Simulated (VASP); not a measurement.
# SiS: convergence, self-consistent run

SiS, molecule in box, 2 atoms in the cell. LDA; PAW potentials Si, S (LDA set). VASP 6.6.1. The cell is changed on purpose: last atom moved by 0.08 Å along z.

Wanted: energy within 0.5 meV/atom.

What the run is for: energy.

Caution: the series after EDIFF ran at its loose choice, so their scatter is partly unfinished convergence.

POSCAR:
```
SiS
1.0
    9.0000000000      0.0000000000      0.0000000000
    0.0000000000      9.0000000000      0.0000000000
    0.0000000000      0.0000000000     11.0000000000
Si S
1 1
Direct
    0.5014444400      0.5023333300      0.4153945000
    0.5014444400      0.5023333300      0.5980600500
```

The series start from Plane-wave cutoff (eV): 340; Precision mode (PREC): Accurate; Electronic threshold (eV): 1e-6; Bands in all (NBANDS): 15; Projection operators (LREAL): Auto, ROPT -0.00025; Electronic algorithm: ALGO=Normal; Delay and inner steps: defaults; Density mixing: defaults. Each series keeps the choices made before it, and each single choice may use up half of a tolerance.

## Plane-wave cutoff (eV)

| Plane-wave cutoff (eV) | Energy less reference (meV/atom) | SCF iterations | Time (s) |
|---|---|---|---|
| 260 | 7.78 | 22 | 7.4 |
| 300 | 3.03 | 23 | 11 |
| 340 | 1.18 | 21 | 11 |
| 390 | 0.30 | 22 | 15 |
| 470 | 0.09 | 23 | 18 |
| 590 (reference) | 0.00 | 23 | 29 |

Chosen: 470, the loosest value from which every tighter one stays within half of the tolerance.

## Precision mode (PREC)

| Precision mode (PREC) | Energy less reference (meV/atom) | SCF iterations | Time (s) |
|---|---|---|---|
| SingleN | 0.56 | 23 | 6.0 |
| Normal | 0.11 | 23 | 8.8 |
| Accurate (reference) | 0.00 | 23 | 18 |

Chosen: Normal.

## Electronic threshold (eV)

| Electronic threshold (eV) | Energy less reference (meV/atom) | SCF iterations | Time (s) |
|---|---|---|---|
| 0.001 | 6.22 | 10 | 4.2 |
| 0.0001 | 0.04 | 17 | 6.5 |
| 1e-5 | 0.01 | 19 | 7.4 |
| 1e-6 | 0.00 | 23 | 8.8 |
| 1e-7 | 0.00 | 25 | 9.0 |
| 1e-8 (reference) | 0.00 | 26 | 9.3 |

Chosen: 0.0001.

## Bands in all (NBANDS)

| Bands in all (NBANDS) | Energy less reference (meV/atom) | SCF iterations | Time (s) |
|---|---|---|---|
| 6 | 0.10 | 16 | 4.2 |
| 7 | 0.08 | 17 | 4.5 |
| 9 | 0.00 | 18 | 5.2 |
| 11 | 0.02 | 17 | 5.3 |
| 15 | 0.03 | 17 | 6.5 |
| 25 (reference) | 0.00 | 18 | 8.6 |

Chosen: 6.

## Projection operators (LREAL)

| Projection operators (LREAL) | Energy less reference (meV/atom) | SCF iterations | Time (s) |
|---|---|---|---|
| Auto, ROPT -0.005 | -3.76 | 16 | 4.1 |
| Auto, ROPT -0.002 | 2.41 | 16 | 3.9 |
| Auto, ROPT -0.001 | -0.32 | 18 | 4.6 |
| Auto, ROPT -0.0005 | -0.44 | 16 | 4.2 |
| Auto, ROPT -0.00025 | -0.39 | 16 | 4.2 |
| Auto, ROPT -0.0001 | -0.41 | 16 | 4.0 |
| False (reference) | 0.00 | 16 | 3.9 |

Chosen: False; the one before it in the list is off by more than half of the tolerance.

## Electronic algorithm

| Electronic algorithm | Energy less reference (meV/atom) | SCF iterations | Time (s) |
|---|---|---|---|
| ALGO=Normal | 0.00 | 16 | 3.9 |
| ALGO=Fast | -0.06 | 17 | 4.3 |
| ALGO=VeryFast | -0.06 | 23 | 4.2 |
| ALGO=All ISEARCH=1 | -0.10 | 14 | 4.5 |
| ALGO=All ISEARCH=0 | -0.10 | 14 | 4.4 |
| ALGO=Damped TIME=0.4 | -0.10 | 29 | 5.6 |
| ALGO=Damped TIME=0.1 | -0.03 | 71 | 12 |

Chosen: ALGO=Normal; no other choice that stays within half of the tolerance saves 30 % of the time.

## Delay and inner steps

| Delay and inner steps | Energy less reference (meV/atom) | SCF iterations | Time (s) |
|---|---|---|---|
| defaults | 0.00 | 16 | 3.9 |
| NELMDL=-2 | -0.08 | 18 | 4.9 |
| NELMDL=-8 | -0.07 | 20 | 4.1 |
| NELMDL=-12 | -0.07 | 24 | 4.4 |
| NRMM=2 | 3.81 | 12 | 3.0 |
| NRMM=6 | -0.10 | 18 | 4.3 |
| WEIMIN=0.001 | 0.00 | 16 | 3.8 |

Chosen: defaults.

## Density mixing

| Density mixing | Energy less reference (meV/atom) | SCF iterations | Time (s) |
|---|---|---|---|
| defaults | 0.00 | 16 | 3.9 |
| AMIN=0.01 | -0.09 | 18 | 4.4 |
| AMIX=0.2 AMIN=0.01 | -0.07 | 24 | 5.3 |
| BMIX=3.0 AMIN=0.01 | 0.07 | 30 | 7.0 |
| AMIX=0.1 BMIX=0.0001 | -0.63 | 15 | 3.9 |
| BMIX=2.0 | -0.07 | 20 | 4.7 |
| MIXPRE=2 | -0.05 | 16 | 4.0 |
| MIXPRE=0 | -0.09 | 19 | 4.2 |

Chosen: defaults.

All of these runs have EDIFF = 0.0001, as chosen above, so part of the differences may be unfinished self-consistency or another electronic state.

## All choices together

| Input | Energy less reference (meV/atom) | Time (s) |
|---|---|---|
| the program's defaults (naive) | 18.59 | 2.3 |
| chosen settings | 0.32 | 3.9 |
| reference settings throughout | 0.00 | 36 |

The tolerance is met.

## The input

INCAR:
```
SYSTEM = SiS
ALGO = Normal
EDIFF = 1E-4
EFERMI = MIDGAP
ENCUT = 470
GGA = CA
GGA_COMPAT = .False.
ISIF = 0
ISMEAR = 0
LASPH = .True.
LCHARG = .False.
LREAL = .False.
LWAVE = .False.
NBANDS = 6
NELM = 120
PREC = Normal
SIGMA = 0.03
```

KPOINTS:
```
k-points
0
Gamma
  1 1 1
```

Commands:
```
cat potpaw_LDA.64/Si/POTCAR potpaw_LDA.64/S/POTCAR > POTCAR
mpirun -np 1 vasp_gam > vasp.out
```

The chosen input took VASP 6.6.1 3.9 s on 1 core (AMD EPYC 7R13 (Zen 3)), a shared host.

## An input that fails: too few electronic steps

The electronic loop stops at its limit of 6 steps.

Changes against the starting input:
```
- NELM = 120
+ NELM = 6
```
